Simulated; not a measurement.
# TaSe2: the cost of one run

Method: DFT PBE, scalar-relativistic, plane waves, PAW.

2 further runs of the same task are left out: 1 that didn't finish, 1 set aside as unsound or not needed. Runs told in other sessions of the task aren't counted.

## Step 1: The starting structure

It takes space group P-6m2 (No. 187, hexagonal). Conventional cell: a = 3.472 Å, b = 3.472 Å, c = 30.336 Å, α = 90.00°, β = 90.00°, γ = 120.00°. Ta (site symmetry -6m2) is surrounded by 6 Se at 2.61 Å. Around Se (site symmetry 3m) lie 3 Ta at 2.61 Å.

Structure file:

```cif
data_structure
_symmetry_space_group_name_H-M 'P 1'
_symmetry_Int_Tables_number 1
_cell_length_a 3.4717
_cell_length_b 3.4717
_cell_length_c 30.3362
_cell_angle_alpha 90.000
_cell_angle_beta 90.000
_cell_angle_gamma 120.000
_cell_volume 316.65
loop_
_atom_site_label
_atom_site_type_symbol
_atom_site_fract_x
_atom_site_fract_y
_atom_site_fract_z
_atom_site_occupancy
Ta1 Ta 0.66667 0.33333 0.30061 1
Se1 Se 0.33333 0.66667 0.35584 1
Se2 Se 0.33333 0.66667 0.24537 1
```

The start is the relaxed end of an invented cell (made as: species swapped into a sheet of the TaSe2 type), taken up again for a closer look.

Only a and b are periodic; c spans vacuum, so the box's volume, pressure and space group aren't properties of the sheet.

## Step 2: Probe: one point on a coarse mesh

The input, input.yaml:

```yaml
crystal:
  lattice:
    - [3.471728, 0.0, 0.0]
    - [-1.735864, 3.006605, 0.0]
    - [0.0, 0.0, 30.33619]
  atoms:
    - { symbol: Ta, position: [0.666667, 0.333333, 0.300607] }
    - { symbol: Se, position: [0.333333, 0.666667, 0.355835] }
    - { symbol: Se, position: [0.333333, 0.666667, 0.245367] }
  periodic: [true, true, false]
basis:
  ecutwfc: 420
kpoints:
  mp_grid: { grid: [6, 6, 1] }
hamiltonian:
  xc: pbe
scf:
  occupations: { method: gaussian, width: 0.1 }
  lower_state_search: "off"
output:
  forces: true
  stress: true
  eigenvalues: true
```

On the command line:

```console
$ dft run input.yaml --threads 1 --pin off --max-ram 3072MiB --backend cpu --events-out ev --progress --plain --runs-dir out
```

Q: Estimate wall time and peak memory on 1 thread of Arm Neoverse V2, shared host.

About 5.5 s, with a peak of 0.43 GiB.
